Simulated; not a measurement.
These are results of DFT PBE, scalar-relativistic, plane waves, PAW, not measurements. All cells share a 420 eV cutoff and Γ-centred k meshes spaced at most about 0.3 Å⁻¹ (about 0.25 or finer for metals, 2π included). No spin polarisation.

All energies are static (0 K, no zero-point motion).

Compare these two cells of Be4W3S, each relaxed at this level.

A. Space group P-43m (No. 215), cubic, a = 4.680 Å. Around Be lie 3 Be at 2.04 Å, 3 W at 2.40 Å and 1 S at 2.80 Å; W has 2 S at 2.34 Å, 4 Be at 2.40 Å and 8 W at 3.31 Å; around S lie 6 W at 2.34 Å and 4 Be at 2.80 Å.

B. Space group Im-3m (No. 229), cubic, a = 5.766 Å. Around Be lie 2 S at 2.50 Å, 6 W at 2.50 Å and 6 Be at 2.88 Å; around W lie 8 Be at 2.50 Å, 2 S at 2.88 Å and 4 W at 2.88 Å; around S lie 8 Be at 2.50 Å and 6 W at 2.88 Å.

Question: Which is lower in energy, and by how much?

Answer: B is lower, by 0.33 eV/atom. A has space group P-43m (No. 215), 12.8 Å³/atom and no gap on its mesh; B has space group Im-3m (No. 229), 12.0 Å³/atom and no gap. Counting Be or W atoms around S (for each partner element, those within 1.25 times its shortest distance or 1.15 times the sum of covalent radii, where it is the nearest in units of that sum or under 1.3; a plus sign parts groups by distance over the sum of covalent radii), A has S 6 and B has S 6+8. The denser one is the lower, and pressure would at first widen the difference. Even the lower one lies +0.43 eV/atom against the reference forms of the elements (uncorrected), so neither is stable at this level. Both come from invented guesses.

Spin–orbit coupling, which can matter for W, is left out. Cells relaxed within their symmetry can be saddle points.
